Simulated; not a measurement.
**BaSi (CsCl-type structure)**

Method: PBE, scalar-relativistic; no spin polarisation; PAW, 420 eV, Γ-centred 8×8×8 mesh, 0.05 eV Gaussian smearing; PAW files: the program's generated set soft_2.

```yaml
crystal:
  lattice:
    - [3.99499, 0.00000, 0.00000]
    - [0.00000, 3.99499, 0.00000]
    - [0.00000, 0.00000, 3.99499]
  atoms:
    - { symbol: Ba, position: [0.00000, 0.00000, 0.00000] }
    - { symbol: Si, position: [0.50000, 0.50000, 0.50000] }
```

The start was a prototype's sites filled with these elements. The Crystallography Open Database lists the compound in space group Cmcm, so this is a trial structure.

The cell above was scaled in volume, its shape and atoms being fixed by the lattice's symmetry. Energies are counted from the cell above.

Cell and atoms are those of this level's equilibrium.

```tsv
V (Å³/atom)	ΔE (meV/atom)	P (GPa)
30.13	9.8	1.9
30.60	5.1	1.3
31.24	1.3	0.6
31.88	0.0	0.0
32.52	?	?
33.16	4.3	-1.1
34.11	13.0	-1.8
35.07	25.6	-2.4
```

Question: Fill in the withheld row.

Answer: ΔE (meV/atom): 1.1, P (GPa): -0.6.

Question: What do the points give for the equilibrium volume, the bulk modulus and its pressure derivative (third-order Birch–Murnaghan)?

Answer: V0 = 31.90 Å³/atom, B0 = 30 GPa, B0′ isn't fixed: the energies give 3.1, and a fit of the pressures differs by over 0.35.

B0·V0 = 29.7 GPa × 31.90 Å³ = 5.91 eV/atom sets the scale: near the minimum ΔE ≈ ½ B0 V0 x², with x = V/V0 − 1, and a pressure of 0.30 GPa squeezes the volume by about 1 %. At the ends of the curve: x = −5.5 % predicts 9.1 meV/atom and the run gives 9.8; x = +9.9 % predicts 29.2 meV/atom and the run gives 25.6. Compression costs more and expansion less than the parabola says, since the crystal stiffens as it shrinks; B0′ measures that.

For elements this heavy, spin–orbit coupling would shift levels and gaps; it isn't included here. The run is a metal.

Timing: 8 of the runs behind this (PBE single point; inputs of 2 atoms) took 1.1 to 8.3 s of wall time each (median 1.2 s), on 2 threads of Arm Neoverse V1. Launch command: `dft run input.yaml --threads 2 --pin off --max-ram 2662MiB --backend cpu --events-out ev --progress --plain --runs-dir out`. The hosts were shared, so the times are rough. The program was a development build.
